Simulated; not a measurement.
**LaF₃ under several functionals and dispersion corrections (calculated)**

Starting cell:

Space group P6_3/mmc (No. 194). a = 4.157 Å, b = 4.157 Å, c = 7.322 Å, α = 90.00°, β = 90.00°, γ = 120.00°
```
atom  site  symmetry       x       y       z
  La    2c      -6m2  0.3333  0.6667  0.2500
   F    2b      -6m2  0.0000  0.0000  0.2500
   F    4f       3m.  0.3333  0.6667  0.9208
```

Plane waves and PAW, scalar-relativistic (no spin–orbit coupling), 6×6×4 k-mesh. No spin polarisation. In the setting of the table the starting cell (space group P6_3/mmc) has 4.157 × 4.157 × 7.322 Å, angles 90.0 / 90.0 / 120.0°. Each functional was followed to zero pressure with shape and atoms relaxed, then fitted over four more volumes within ±4 % of it.

Q: What cell, stiffness and gap does each give?

A: 
| functional | V0 (Å³/atom) | cell | B0 (GPa) | B′ from the pressures | gap on the mesh | cutoff (eV) |
| --- | --- | --- | --- | --- | --- | --- |
| PBEsol + D3(BJ) | 13.23 | 4.106 × 4.106 × 7.250 Å, angles 90.0 / 90.0 / 120.0° | 127 | 4.8 | 6.10 eV | 420 |
| BLYP + D3(BJ) | 14.02 | 4.191 × 4.191 × 7.374 Å, angles 90.0 / 90.0 / 120.0° | 111 | 4.7 | 5.86 eV | 420 |
| PBEsol | 13.45 | 4.129 × 4.129 × 7.287 Å, angles 90.0 / 90.0 / 120.0° | 122 | 4.7 | 6.03 eV | 420 |

The volumes span 6.0 %, from PBEsol + D3(BJ) to BLYP + D3(BJ), and the stiffness falls as the cell grows. Adding D3(BJ) to PBEsol pulls the cell in by 1.6 %.

Caveats: gaps at these levels are rough, and mostly too small; the cell was built on a prototype listed for this compound, which may not be its ambient form.

Points behind the fit for PBEsol + D3(BJ):

```
V (Å³/atom)  E − Emin (meV/atom)  P (GPa)
     12.703                 9.16     5.73
     12.968                 2.22     2.71
     13.232                 0.00     0.01
     13.497                 2.03    -2.39
     13.761                 7.73    -4.53
```

Run times: 18 of the runs behind this (inputs of 8 atoms) needed 1.7 to 3.7 s of wall time each (median 3.2 s), on 8 threads of Arm Neoverse V2. Launch command: `dft run input.yaml --threads 8 --pin off --max-ram 12288MiB --backend cpu --events-out ev --progress --plain --runs-dir out`. The hosts were shared, so the times are rough. The program was a development build.
